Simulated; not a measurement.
Molecular dynamics on a 1×1×1 supercell (3 atoms) of MoSe2 (3R-MoS2 type), relaxed with r2SCAN+rVV10. Forces come from PBE: Langevin thermostat and barostat (NPT), 600 K, steps of 2 fs. Classical nuclei, no spin polarisation; a few dozen steps show the first response, not equilibrium. The structure comes from a prototype and may be hypothetical.

```yaml
crystal:
  lattice:
    - [1.6541560066, 0.9550274157, 6.5331238605]
    - [-1.6541560066, 0.9550274157, 6.5331238605]
    - [0.0, -1.9100548314, 6.5331238605]
  atoms:
    - { symbol: Mo, position: [-2.18107e-05, -2.18107e-05, -2.18107e-05] }
    - { symbol: Se, position: [0.4178292491, 0.4178292491, 0.4178292491] }
    - { symbol: Se, position: [0.2488592284, 0.2488592284, 0.2488592284] }
kpoints:
  mp_grid: { grid: [4, 4, 4] }
hamiltonian:
  xc: pbe
scf:
  occupations: { method: fermi_dirac, width: 0.052 }
md:
  ensemble: npt_langevin
  temperature: 600
  timestep: 2.0
  n_steps: 30
  initial_velocities: maxwell_boltzmann
  seed: 1048
```

Command: `dft run input.yaml --threads 4 --pin off --max-ram 3686MiB --backend cpu --events-out ev --progress --plain --runs-dir out`. It took 38 s on 4 threads of Arm Neoverse V1 (shared host); peak host memory 0.41 GiB.

```tsv
step	t (fs)	T (K)	free energy F from step 0 (meV/atom)	kinetic energy (meV/atom)	pressure (GPa)	volume (Å³/atom)	largest force (eV/Å)
0	0	400	0.0	51.7	2.54	20.64	0.17
1	2	340	0.9	43.9	2.76	20.64	0.32
2	4	418	2.6	54.1	2.97	20.64	0.46
3	6	361	4.8	46.6	2.93	20.66	0.68
4	8	340	7.5	43.9	2.82	20.70	0.88
5	10	313	10.8	40.4	2.71	20.74	1.08
6	12	408	14.8	52.7	2.78	20.76	1.26
7	14	400	19.3	51.7	2.72	20.79	1.43
8	16	332	23.8	43.0	2.53	20.83	1.57
9	18	271	28.0	35.0	2.38	20.86	1.69
10	20	325	31.4	42.0	2.26	20.90	1.76
11	22	318	33.8	41.0	2.03	20.95	1.78
12	24	460	35.9	59.4	1.82	21.01	1.77
13	26	463	37.9	59.9	1.48	21.09	1.75
14	28	505	39.2	65.3	1.16	21.17	1.69
15	30	579	39.5	74.9	0.78	21.27	1.59
16	32	587	39.3	75.8	0.32	21.37	1.46
17	34	592	39.2	76.5	-0.04	21.45	1.33
18	36	692	39.8	89.5	-0.25	21.51	1.21
19	38	746	41.6	96.5	-0.49	21.57	1.14
20	40	712	44.4	92.1	-0.79	21.64	1.15
21	42	709	48.0	91.6	-1.04	21.69	1.18
22	44	673	52.4	87.0	-1.26	21.74	1.22
23	46	532	57.0	68.7	-1.44	21.76	1.26
24	48	398	61.1	51.5	-1.51	21.78	1.33
25	50	378	64.0	48.8	-1.45	21.78	1.38
26	52	370	65.7	47.8	-1.29	21.77	1.41
27	54	372	67.0	48.1	-1.09	21.74	1.45
28	56	463	68.3	59.8	-0.85	21.71	1.48
29	58	423	69.6	54.6	-0.74	21.68	1.50
30	60	410	70.7	53.0	-0.73	21.67	1.51
```

The temperature starts at 400 K, is lowest at step 9 (271 K, 18 fs) and ends at 410 K. The atoms start on their lattice sites with kinetic energy alone, so much of it first passes into potential energy. The first value is 2/3 of the setting, since velocities are drawn without the motion of the centre of mass and T is counted over all atoms.

Positions (Å) and forces (eV/Å) at step 30:
```
cell (Å): 1.681 0.971 6.640; -1.681 0.971 6.640; 0.000 -1.941 6.640
Mo   0.061  -0.027   0.074    -0.454   0.452  -1.372
Se   0.025  -0.110   8.314     0.274   0.694   0.687
Se   0.040   0.179   4.983     0.180  -1.145   0.685
```
